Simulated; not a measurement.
## Structures of BeAs₂: which is lowest?

Plane-wave DFT with scalar-relativistic PAW potentials, cutoff 420 eV, Γ-centred meshes chosen by cell and gap, Gaussian smearing with energies taken to zero width. Every cell was relaxed (cell and atoms) in a run of its own, within the symmetry of its start. Functional: PBE.

Relaxed structures (starts from databases or built by putting these elements on another compound's sites):
A. Pn-3m, 6 atoms in the computed cell, a = 4.920 Å; sites (symmetry × multiplicity) Be -43m × 2, As .-3m × 4; start: built
B. P6/mmm, 3 atoms in the computed cell, a = 4.718 Å, c = 2.655 Å; sites (symmetry × multiplicity) Be 6/mmm × 1, As -6m2 × 2; start: built
C. Fd-3m, 6 atoms in the computed cell, a = 7.681 Å; sites (symmetry × multiplicity) Be -43m × 8, As .-3m × 16; start: built

Task: Rank them by energy. Could pressure change the order?

Result:
| structure | group | E − E(lowest) (meV/atom) | V (Å³/atom) | gap on mesh (eV) |
| --- | --- | --- | --- | --- |
| A | Pn-3m | 0.0 | 19.85 | 0.00 |
| B | P6/mmm | 123 | 17.06 | 0.00 |
| C | Fd-3m | 455 | 18.88 | 0.00 |

A is lowest, 123 meV/atom under B. B is denser by 2.79 Å³/atom, so pressure favours it: ΔE/ΔV, with ΔE in eV and 1 eV/Å³ = 160.2 GPa, gives about 7 GPa for equal enthalpy if both cells were rigid, a rough figure since the two compress differently. Other structures may lie lower than all of these, and vibrations aren't counted.

Timing: 3 timed runs behind this (PBE cell relaxation; inputs of 3 to 6 atoms) needed 31 to 74 s of wall time each, on one thread of Arm Neoverse V1. Launch command: `dft run input.yaml --threads 1 --pin off --max-ram 2560MiB --backend cpu --events-out ev --progress --plain --runs-dir out`. The hosts were shared, so the times are rough. The program was a development build.
